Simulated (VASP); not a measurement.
A run of VASP 6.6.1 is set up as follows.

Contents of INCAR:

```
SYSTEM = Si3O8
ALGO = Fast ; EDIFF = 1E-6
ENCUT = 520 ; GGA = PE
ISIF = 2 ; ISMEAR = -1
LASPH = .True. ; LCHARG = .False.
LREAL = .False. ; LWAVE = .False.
NBANDS = 41 ; NELM = 100
PREC = Accurate ; SIGMA = 0.05
```

Contents of KPOINTS:

```
k-points
0
Gamma
  4 4 2
  0 0 0
```

POSCAR

```
Si3O8
1.0
   -2.1892990000      2.2075930000      3.3618700000
    4.5355250000      0.0059860000      0.0989250000
    2.2012710000      6.9158030000     -3.5460690000
O Si
8 3
Direct
    0.3211976913      0.2917377003      0.0686317819
    0.8368592779      0.2912070304      0.5668095449
    0.2227876435      0.1402384323      0.4894789644
    0.7231418421      0.1362659052      0.9939631658
    0.0673014485      0.9756642324      0.8014072216
    0.5658981776      0.9694384122      0.3030340925
    0.3773596860      0.5942993335      0.6459784819
    0.8834616625      0.6011223823      0.1424259626
    0.0022820797      0.0116220526      0.9996711195
    0.5052852391      0.0057161398      0.5006997201
    0.6241067288      0.2650462154      0.1278191105
```

Potentials or basis: VASP PAW PBE potentials, release 64 (O, Si).

Launch:

```bash
$ cat potpaw_PBE.64/O/POTCAR potpaw_PBE.64/Si/POTCAR > POTCAR
$ mpirun -np 1 vasp_std > vasp.out
```

Question: Predict the largest force.

Answer: 9.936 eV/Å.

Question: What does it give for the pressure?

Answer: 9.8 GPa.

Stress tensor (GPa, compression positive):
```
 9.06  3.03 -3.27
 3.03  9.37  8.07
-3.27  8.07 10.86
```

Caveat: the k mesh is coarse (spacing up to 0.41 Å⁻¹), so the values aren't converged.

Run time: the PBE single point behind this (11 atoms in its input) took 91 s of wall time on one MPI rank of Intel Xeon 6975P-C (Granite Rapids). The host was shared with other jobs, which can slow a run.
